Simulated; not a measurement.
MgSnP2 as one 4-atom ordering (P-4m2) on the zincblende lattice: a single-point calculation (HSE06). The cell was relaxed with r2SCAN and then strained (uniaxial +1.22 % along z, other directions held), with the atoms relaxed again with r2SCAN; k points keep the names of the unstrained zone.

input.yaml:
```yaml
crystal:
  lattice:
    - [4.0847604008, 0.0, 0.0]
    - [0.0, 4.0847604008, 0.0]
    - [0.0, 0.0, 6.0426831029]
  atoms:
    - { symbol: Mg, position: [0.0, 0.0, 0.0] }
    - { symbol: P, position: [0.0, 0.5, 0.2495428726] }
    - { symbol: Sn, position: [0.5, 0.5, 0.5] }
    - { symbol: P, position: [0.5, 0.0, 0.7504571274] }
kpoints:
  mp_grid: { grid: [4, 4, 4] }
  band_path:
    path:
      - [0.0, 0.0, 0.0]
      - [0.0, 0.5, 0.0]
      - [0.5, 0.5, 0.0]
      - [0.0, 0.0, 0.5]
      - [0.0, 0.5, 0.5]
      - [0.5, 0.5, 0.5]
    npoints: 1
hamiltonian:
  xc: hse06
scf:
  occupations: { method: fixed }
  n_extra_bands: 5
output:
  forces: true
  stress: true
  eigenvalues: true
```

Main lines of the log:
```
Pseudopotential: Mg, paw, valence charge 10, recommended cutoff 420 eV (normal)
Pseudopotential: P, paw, valence charge 5, recommended cutoff 420 eV (normal)
Pseudopotential: Sn, paw, valence charge 14, recommended cutoff 420 eV (normal)
Functional definition: HSE06
Crystal: 4 atoms, lattice volume = 100.824 Å³
Basis set: ecut = 420 eV, 1949 PW (Γ)
Bands: 22, of which v1, the nominal top of the filled ones, is band 17 counted from 1 (16 counted from 0)
Symmetry: 8 space group operations
Space group: P-4m2 (ITA 115)
k-points: 18 of 64 (time reversal used)
[warm-up without exact exchange]
SCF 1 stopped early in 4 iterations: F = -9460.550477 eV  dr2 = 5.37e-6
[exact exchange on]
Exchange kernel: α = 0.2500, screened, ω = 0.2079 Å⁻¹, Wigner–Seitz truncation, v(0) = 1039.9697 eV·Å³, q-mesh 4×4×4
SCF 2 stopped early in 7 iterations: F = -9466.097739 eV  dr2 = 5.54e-7
hybrid outer 1: dexx = +9.477e-3 eV, tail = 4.17e-5 eV
SCF 3 converged in 4 iterations: F = -9466.097623 eV  dr2 = 2.46e-9
hybrid outer 2: dexx = +4.297e-7 eV, tail = 2.10e-8 eV, Δε = 1.95e-3 eV, ΔF = 1.62e-4 eV/Å
hybrid SCF converged: 2 outer / 11 inner (+4 warm-up)
Free energy (F): -9466.097623 eV
Fermi energy:    5.136816 eV
--- Forces (eV/Å), atoms counted from 1 ---
  atom   1  Mg      0.00000      0.00000      0.00000
  atom   2  P       0.00000      0.00000      0.08271
  atom   3  Sn      0.00000      0.00000      0.00000
  atom   4  P       0.00000      0.00000    -0.08271
--- Stress (GPa, compression-positive) ---
       -0.612877       0.000000       0.000000
        0.000000      -0.612877       0.000000
        0.000000       0.000000      -1.630516
  P = ⅓ Tr σ = -0.9521 GPa (-9.521 kbar)
--- Band table (eV; the first three rows and the last of 18) ---
  k-point 0: bands = […, -0.8092, 2.8045, 2.8045, 4.8003, 5.1368, 5.1368, 6.4888, 7.2986, 9.4015, 10.2219, …]
  k-point 1: bands = […, -0.2131, 2.9322, 2.9322, 3.6873, 4.8324, 4.8324, 7.1785, 7.7312, 9.7723, 10.3466, …]
  k-point 2: bands = […, 0.5803, 2.6582, 3.0991, 3.0991, 4.5095, 4.5095, 7.6998, 8.0274, 9.7422, 10.7167, …]
  k-point 17: bands = […, -2.7672, 1.3217, 2.1329, 2.2959, 2.2959, 2.7626, 9.4492, 9.6940, 9.6940, 11.1265, …]
```

The rows of the band table are 0: (0, 0, 0) = Γ, 1: (0, 0, 1/4), 2: (0, 0, -1/2) = Z, 17: (-1/2, -1/2, -1/2) = A.

The file bands.tsv (bands near the Fermi energy, numbered from 0, rounded):
```tsv
# k_distance	band_12	band_13	band_14	band_15	band_16	band_17	band_18	band_19	band_20
# fermi_ev = 5.136816
# [0, 0, 0] at k_distance = 0.000000
# [0, 0.5, 0] at k_distance = 0.769101
# [0.5, 0.5, 0] at k_distance = 1.538202
# [0, 0, 0.5] at k_distance = 2.743742
# [0, 0.5, 0.5] at k_distance = 3.512843
# [0.5, 0.5, 0.5] at k_distance = 4.281944
# levels_relative_to = fermi_ev
0.000	-2.332	-2.332	-0.337	0.000	0.000	1.352	2.162	4.265	5.085
0.769	-3.286	-2.892	-2.833	-1.556	-0.299	2.853	5.393	5.484	5.623
1.538	-3.521	-3.252	-2.417	-2.417	-1.484	1.959	2.362	2.362	4.496
2.744	-2.479	-2.038	-2.038	-0.627	-0.627	2.563	2.891	4.605	5.580
3.513	-4.630	-1.500	-1.389	-0.860	-0.276	1.451	4.002	4.835	4.987
4.282	-3.815	-3.004	-2.841	-2.841	-2.374	4.312	4.557	4.557	5.990
```
In order the rows are Γ, X, M, Z, R, A.

The HSE06 gap is direct at Γ: 1.35 eV. The gap is the least over the mesh and the extra points. The mean pressure at these positions is -1.0 GPa, compression counted positive. The stress of a hybrid is loosely converged here. The largest force is 0.08 eV/Å.

Simulation only: spin-unpolarised, and no claim that this is the phase found in nature.

No spin-orbit coupling is included; it can move band edges with weight on the heavy atoms by tenths of an eV.

The meshes of the hybrids are coarse, so their gaps aren't converged to the digits shown.

Timing: the HSE06 single point behind this (4 atoms in its input) took 43 s (wall time) on 4 threads (processor not recorded). The program was a development build.
